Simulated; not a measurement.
Method: DFT PBE, scalar-relativistic, plane waves, PAW. All cells share a 420 eV cutoff and Γ-centred k meshes spaced at most about 0.3 Å⁻¹ (about 0.25 or finer for metals, 2π included). No spin polarisation.

Each guess is relaxed in cell and atoms at zero pressure, on a coarse mesh first where it starts far from rest and then on a converged one. The steps can't lower the symmetry of the start, but it can rise. Energies are static (0 K, no zero-point motion).

Two unrelaxed guesses for TiHg3Sb2:

A.

```yaml
crystal:
  lattice:
    - [4.02368, 0.00000, 0.00000]
    - [0.00000, 4.02368, 0.00000]
    - [0.00000, 0.00000, 8.54222]
  atoms:
    - { symbol: Ti, position: [0.00000, 0.00000, 0.62515] }
    - { symbol: Hg, position: [0.50000, 0.00000, 0.99856] }
    - { symbol: Hg, position: [0.00000, 0.50000, 0.99856] }
    - { symbol: Hg, position: [0.50000, 0.50000, 0.37889] }
    - { symbol: Sb, position: [0.50000, 0.50000, 0.72860] }
    - { symbol: Sb, position: [0.00000, 0.00000, 0.27024] }
```

B.

```yaml
crystal:
  lattice:
    - [6.81174, 0.00000, 0.00000]
    - [-3.40587, 5.89914, 0.00000]
    - [0.00000, 0.00000, 3.73127]
  atoms:
    - { symbol: Ti, position: [0.00000, 0.00000, 0.00000] }
    - { symbol: Hg, position: [0.50000, 0.00000, 0.50000] }
    - { symbol: Hg, position: [0.50000, 0.50000, 0.50000] }
    - { symbol: Hg, position: [0.00000, 0.50000, 0.50000] }
    - { symbol: Sb, position: [0.33333, 0.66667, 0.00000] }
    - { symbol: Sb, position: [0.66667, 0.33333, 0.00000] }
```

Task: Where do they end, and which end is lower?

Result: A ends lower, by 0.35 eV/atom. A: P4mm at 23.0 Å³/atom → P4mm at 27.3 Å³/atom; B: P6/mmm at 25.0 Å³/atom → P6/mmm at 26.6 Å³/atom. Counting Sb atoms around Hg and Ti (those within 1.25 times the shortest such distance or 1.15 times the sum of covalent radii, 1.27 where that leaves under three; the shortest distance is added where it exceeds 1.18 times the sum of covalent radii; a slash parts the counts of unlike sites), the end of A has Ti 5, Hg 4 from 3.7 Å/5 and the end of B has Ti 6, Hg 4 from 3.4 Å. End of A. Conventional cell: a = 4.028 Å, c = 10.101 Å. Around Ti lie 1 Sb at 2.79 Å, 4 Sb at 2.97 Å, 4 Hg at 3.52 Å and 4 Ti at 4.03 Å; Hg on a site of symmetry 2mm has 4 Hg at 2.85 Å; around Sb on its first site lie 1 Hg at 2.90 Å and 4 Ti at 2.97 Å; 2 more sites not described. End of B. Conventional cell: a = 5.536 Å, c = 6.004 Å. Ti is surrounded by 6 Sb at 3.20 Å and 12 Hg at 4.08 Å; Hg has 4 Hg at 2.77 Å and 4 Sb at 3.40 Å; around Sb lie 3 Ti at 3.20 Å, 3 Sb at 3.20 Å and 6 Hg at 3.40 Å.

Ends held by symmetry can be saddle points. Neither end is the lowest form computed: that has space group P-4m2 (No. 115) and lies 7 meV/atom below the better end. Even the lowest of the cells shown lies +0.06 eV/atom against the elements. No dispersion correction is applied, so the spacing and binding between layers, chains or molecules are poorly described (P4mm), and this can change margins and order among such cells. Spin–orbit coupling, which can matter for Hg and Sb, is left out. Some structure types and database cells were kept out of the candidates from the start, so a known form may be missing.
